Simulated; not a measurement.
Computed with DFT PBE, scalar-relativistic, plane waves, PAW. Settings: cutoff 420 eV, Γ-centred meshes spaced at most about 0.3 Å⁻¹, and about 0.25 Å⁻¹ or finer for metals (2π included), Gaussian smearing. No spin polarisation.

Each guess is relaxed in cell and atoms at zero pressure, on a coarse mesh first where it starts far from rest and then on a converged one. The steps can't lower the symmetry of the start, but it can rise. Energies are static (0 K, no zero-point motion).

Two unrelaxed guesses for GaTe3S:

A.

```
CELL_PARAMETERS angstrom
3.57098 0.00000 0.00000
0.00000 4.30197 0.00000
0.00000 0.00000 6.60176
ATOMIC_POSITIONS crystal
Ga 0.50000 0.50000 0.50000
Te 0.00000 0.50000 0.00000
Te 0.50000 0.00000 0.70132
Te 0.50000 0.00000 0.29868
S 0.00000 0.50000 0.50000
```

B.

```
CELL_PARAMETERS angstrom
5.26039 0.00000 0.00000
0.00000 5.26039 0.00000
0.00000 0.00000 5.26039
ATOMIC_POSITIONS crystal
Ga 0.00000 0.00000 0.00000
Te 0.00000 0.50000 0.50000
Te 0.50000 0.00000 0.50000
Te 0.50000 0.50000 0.00000
S 0.50000 0.50000 0.50000
```

Problem. Where do they end, and which end is lower?

Solution. A ends lower, by 149 meV/atom. A: Pmmm at 20.3 Å³/atom → Pmmm at 26.5 Å³/atom; B: Pm-3m at 29.1 Å³/atom → Pm-3m (antiperovskite type) at 30.4 Å³/atom. Counting Ga or Te atoms around S (for each partner element, those within 1.25 times its shortest distance or 1.15 times the sum of covalent radii, where it is the nearest in units of that sum or under 1.3), the end of A has S 2 and the end of B has S 6. End of A. Conventional cell: a = 3.748 Å, b = 4.587 Å, c = 7.714 Å. Ga is surrounded by 2 S at 2.29 Å and 4 Te at 2.93 Å; Te on a site of symmetry mmm is surrounded by 8 Te at 3.37 Å, 2 Te at 3.75 Å and 2 S at 3.86 Å; S has 2 Ga at 2.29 Å, 10 Te at 3.72–3.86 Å and 2 S at 3.75 Å; 1 more site not described. End of B. Conventional cell: a = 5.336 Å. Around Ga lie 12 Te at 3.77 Å (long against the sum of covalent radii); Te has 2 S at 2.67 Å, 4 Ga at 3.77 Å and 8 Te at 3.77 Å; S is surrounded by 6 Te at 2.67 Å.

Ends held by symmetry can be saddle points. Neither end is the lowest form computed: that has space group P4mm (No. 99) and lies 79 meV/atom below the better end. Even the lowest of the cells shown lies +0.22 eV/atom against the elements. These runs have no spin–orbit coupling, which can matter for Te. In Pmmm, Pm-3m an odd number of electrons in the primitive cell allows no gap without spin; a larger cell or a magnetic state could open one. Some types were kept out of the candidates beforehand, so the set may lack a known form.
